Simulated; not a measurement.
The calculation used an electronic-structure code, DFT PBE, scalar-relativistic, plane waves, PAW. Settings: cutoff 420 eV, Γ-centred meshes spaced at most about 0.3 Å⁻¹, and about 0.25 Å⁻¹ or finer for metals (2π included), Gaussian smearing. No spin polarisation.

Each guess is relaxed in cell and atoms at zero pressure, on a coarse mesh first where it starts far from rest and then on a converged one. The steps can't lower the symmetry of the start, but it can rise. Energies are static (0 K, no zero-point motion).

Two unrelaxed guesses for GeOs₄:

A.

```
CELL_PARAMETERS angstrom
-2.91566 2.91566 2.91566
2.91566 -2.91566 2.91566
2.91566 2.91566 -2.91566
ATOMIC_POSITIONS crystal
Ge 0.00000 0.00000 0.00000
Os 0.34960 0.34960 0.34960
Os 0.65040 0.00000 0.00000
Os 0.00000 0.00000 0.65040
Os 0.00000 0.65040 0.00000
```

B.

```
CELL_PARAMETERS angstrom
4.19085 0.00000 0.00000
0.00000 4.19085 0.00000
0.00000 0.00000 4.19085
ATOMIC_POSITIONS crystal
Ge 0.00000 0.00000 0.00000
Os 0.50000 0.50000 0.50000
Os 0.00000 0.50000 0.50000
Os 0.50000 0.00000 0.50000
Os 0.50000 0.50000 0.00000
```

Task: Which guess leads to the lower structure, and by how much?

Result: A ends lower, by 0.70 eV/atom. A: I-43m at 19.8 Å³/atom → Im-3m at 17.3 Å³/atom; B: Pm-3m at 14.7 Å³/atom → Pm-3m at 20.9 Å³/atom. Counting Os atoms around Ge (those within 1.25 times the shortest such distance or 1.15 times the sum of covalent radii; a plus sign parts nearer from farther groups; the shortest distance is added where it is long for a bond), the end of A has Ge 8 and the end of B has Ge 12+8 from 3.3 Å. End of A. Conventional cell: a = 5.568 Å. Ge is surrounded by 8 Os at 2.41 Å; around Os lie 2 Ge at 2.41 Å and 6 Os at 2.78 Å. End of B. Conventional cell: a = 4.710 Å. Ge is surrounded by 12 Os at 3.33 Å and 8 Os at 4.08 Å; Os on a site of symmetry m-3m has 6 Os at 2.36 Å; around Os on a site of symmetry 4/mmm lie 2 Os at 2.36 Å, 4 Ge at 3.33 Å and 8 Os at 3.33 Å.

Ends held by symmetry can be saddle points. Neither end is the lowest form computed: that has space group P-6m2 (No. 187) and lies 215 meV/atom below the better end. Even the lowest of the cells shown lies +1.55 eV/atom against the elements. Spin–orbit coupling, which can matter for Os, is left out. Some candidate types were left out of the draw beforehand, so a known form may be missing.
